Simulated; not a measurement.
All numbers below come from an electronic-structure code, DFT PBE, scalar-relativistic, plane waves, PAW. Settings: cutoff 420 eV, Γ-centred meshes spaced at most about 0.3 Å⁻¹, and about 0.25 Å⁻¹ or finer for metals (2π included), Gaussian smearing. No spin polarisation in the final relaxations.

All energies are static (0 K, no zero-point motion). All come from trial cells, and lower structures may exist.

Question: Order these relaxed structures of Zr3BC4 by energy, lowest first, with the energy over the lowest of them.
1. Space group I-43m (No. 217), cubic, a = 5.643 Å. Zr has 4 C at 2.31 Å, 4 C at 2.76 Å, 2 B at 2.82 Å and 4 Zr at 2.82 Å; B has 4 C at 1.74 Å and 6 Zr at 2.82 Å; C has 1 B at 1.74 Å, 3 Zr at 2.31 Å and 3 Zr at 2.76 Å.
2. Space group Pm-3m (No. 221), cubic, a = 4.615 Å. Around Zr lie 6 C at 2.31 Å; around B lie 6 C at 2.31 Å (long contacts); C on a site of symmetry 4/mmm has 2 B at 2.31 Å and 4 Zr at 2.31 Å; around C on a site of symmetry m-3m lie 6 Zr at 2.31 Å.

Answer: 1 (0 meV/atom), 2 (59 meV/atom). Forms: 1 I-43m; 2 Zr and B ordered on rock salt sites, Pm-3m. Counting C atoms around B and Zr (those within 1.25 times the shortest such distance or 1.15 times the sum of covalent radii; a plus sign parts nearer from farther groups; the shortest distance is added where it is long for a bond): cell 1 has Zr 4+4, B 4; cell 2 has Zr 6, B 6 from 2.3 Å. Even the lowest lies +0.26 eV/atom against the elements.

Cells relaxed within their symmetry can be saddle points. Some candidate types were left out of the draw beforehand, so a known form may be missing.

Two of the runs behind this (PBE cell relaxation; inputs of 8 atoms) took 34 s of wall time each, on one thread of Arm Neoverse V1. Launch command: `dft run input.yaml --threads 1 --pin off --max-ram 2048MiB --backend cpu --events-out ev --progress --plain --runs-dir out`. The hosts were shared, and the program was a development build.
